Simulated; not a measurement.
Theory: DFT PBE, scalar-relativistic, plane waves, PAW. Settings: cutoff 420 eV, Γ-centred meshes spaced at most about 0.3 Å⁻¹, and about 0.25 Å⁻¹ or finer for metals (2π included), Gaussian smearing. No spin polarisation.

These are static total energies at zero pressure.

Question: Order these relaxed structures of Ga₃O₂ by energy, lowest first, with the energy over the lowest of them.
A.

```xyz
5
Lattice="0.0000 3.1800 4.2477 2.9910 0.0000 4.2477 2.9910 3.1800 0.0000" Properties=species:S:1:pos:R:3 pbc="T T T"
Ga    2.9910    3.1800    7.3133
Ga    4.4865    4.7699    5.6801
Ga    1.4955    1.5900    1.4324
O     2.9910    4.9873    4.4657
O     2.9910    1.3726    4.4657
```

B.

```xyz
5
Lattice="3.9855 0.0000 0.0000 0.0000 3.9855 0.0000 0.0000 0.0000 6.5511" Properties=species:S:1:pos:R:3 pbc="T T T"
Ga    1.9927    1.9927    3.2756
Ga    0.0000    0.0000    1.6565
Ga    0.0000    0.0000    4.8946
O     0.0000    1.9927    3.2756
O     1.9927    0.0000    3.2756
```

Answer: A (0 meV/atom), B (412 meV/atom). Forms: A Fmm2; B P4/mmm. Counting O atoms around Ga (those within 1.25 times the shortest such distance or 1.15 times the sum of covalent radii; the shortest distance is added where it is long for a bond; a slash parts the counts of unlike sites): A has Ga 2; B has Ga 4/4 from 2.6 Å. Both come from invented guesses. The lowest form computed isn't among them: it has space group P-3m1 (No. 164), 14.9 Å³/atom and lies 60 meV/atom below the best shown.

Weakly bound directions are ill-defined at this level, which has no dispersion term (P4/mmm), and this can change margins and order among such cells. In Fmm2, P4/mmm an odd number of electrons in the primitive cell allows no gap without spin; a larger cell or a magnetic state could open one. Cells relaxed within their symmetry can be saddle points. Some structure types and database cells were kept out of the candidates from the start, so a known form may be missing.
